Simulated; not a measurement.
PbS built on the zincblende prototype, relaxed with r2SCAN, was run in a plane-wave code under altered settings. All numbers are computed, without spin polarisation but where a row says otherwise.

```
CELL_PARAMETERS angstrom
0.00000 3.30098 3.30098
3.30098 0.00000 3.30098
3.30098 3.30098 0.00000
ATOMIC_POSITIONS crystal
Pb 0.00000 0.00000 0.00000
S 0.25000 0.25000 0.25000
```

The base run's other keys:
```yaml
kpoints:
  mp_grid: { grid: [4, 4, 4] }
hamiltonian:
  xc: r2scan
scf:
  occupations: { method: fixed }
  n_extra_bands: 4
```

It takes 7 iterations with 1837 plane waves at 500 eV and 8 k points, and leaves a mean stress of -0.06 GPa. The gap over this mesh is 0.953 eV. It ran on 4 threads of Intel(R) Xeon(R) Processor @ 2.50GHz (Skylake/Cascade Lake) (shared host).

Outcomes, with energy and stress as changes against the base:
```tsv
setting	outcome	ΔF (meV/atom)	Δ mean stress (GPa)	gap on the mesh (eV)	iterations	wall time
kpoints.mp_grid.shift: [0, 0, 0.5]	converged, warned	+2.3	+0.05	1.502	6	6.7 s
scf.mixing.ndim: 2	converged	0.0	0.00	0.953	8	6.7 s
scf.occupations: gaussian 0.2	converged	0.0	0.00	0.953	7	7.6 s
basis.ecutwfc: 600	converged	-0.4	0.00	0.953	7	6.1 s
basis.ecutwfc: 250	converged, warned	+371	+0.11	0.989	6	3.4 s
scf.n_extra_bands: 0	converged	0.0	0.00	0.953	7	6.3 s
hamiltonian.pseudopotentials: nc (cutoff then 850 eV)	converged	–	-0.01	0.962	7	7.8 s
basis.ecutwfc: 900	converged	-0.8	0.00	0.953	7	8.2 s
scf.occupations: gaussian 0.001	converged	0.0	0.00	0.953	7	5.1 s
basis.xc_grid: 3	converged	0.0	0.00	0.953	7	4.3 s
basis.ecutrho_ratio: 8	converged	0.0	0.00	0.953	7	6.5 s
scf.n_extra_bands: 1	converged	0.0	0.00	0.953	7	4.2 s
scf.mixing.beta: 5.0	refused	–	–	–	–	0.04 s
```
A dash marks a value that wasn't obtained or can't be compared. Stress is positive in compression. Its mean hides that meshes of lower symmetry stress the axes unequally. The base took 8.2 s.

- kpoints.mp_grid.shift: [0, 0, 0.5]. The free energy moves by +2.3 meV an atom, the mean stress by +0.05 GPa and the gap on the mesh by +0.549 eV (to 1.502). The mesh breaks the crystal's symmetry, so the stress, and any force that symmetry no longer fixes, lose it too. The gap changes mostly because other points are sampled; a mesh that misses a band edge overestimates it. Warned: symmetry narrowed by mesh.
- basis.ecutwfc: 250. 645 plane waves in place of 1837. The free energy moves by +371 meV an atom, the mean stress by +0.11 GPa and the gap on the mesh by +0.036 eV (to 0.989). The basis is too small: these are errors of the cutoff. Warned: cutoff below recommended.
- hamiltonian.pseudopotentials: nc. Another set of potentials replaces the default one; the cutoff becomes 850 eV and the cell holds 20 electrons (base 20). The mean stress moves by -0.01 GPa and the gap on the mesh by +0.009 eV (to 0.962). Totals and absolute levels hang on the potentials; gap and stress can be compared.
- scf.mixing.beta: 5.0. It is rejected at once. Error: invalid value for `scf.mixing.beta`: must be finite and in (0, 1]; got 5

Within 1 meV an atom, 0.1 GPa and 0.005 eV of the base stay: scf.mixing.ndim: 2; scf.occupations: gaussian 0.2; basis.ecutwfc: 600; scf.n_extra_bands: 0; basis.ecutwfc: 900; scf.occupations: gaussian 0.001; basis.xc_grid: 3; basis.ecutrho_ratio: 8; scf.n_extra_bands: 1.

Spin-orbit coupling is left out; in compounds of Pb, Bi, Tl or Hg it can lower a gap by up to about 1 eV, split its edges or invert the bands.
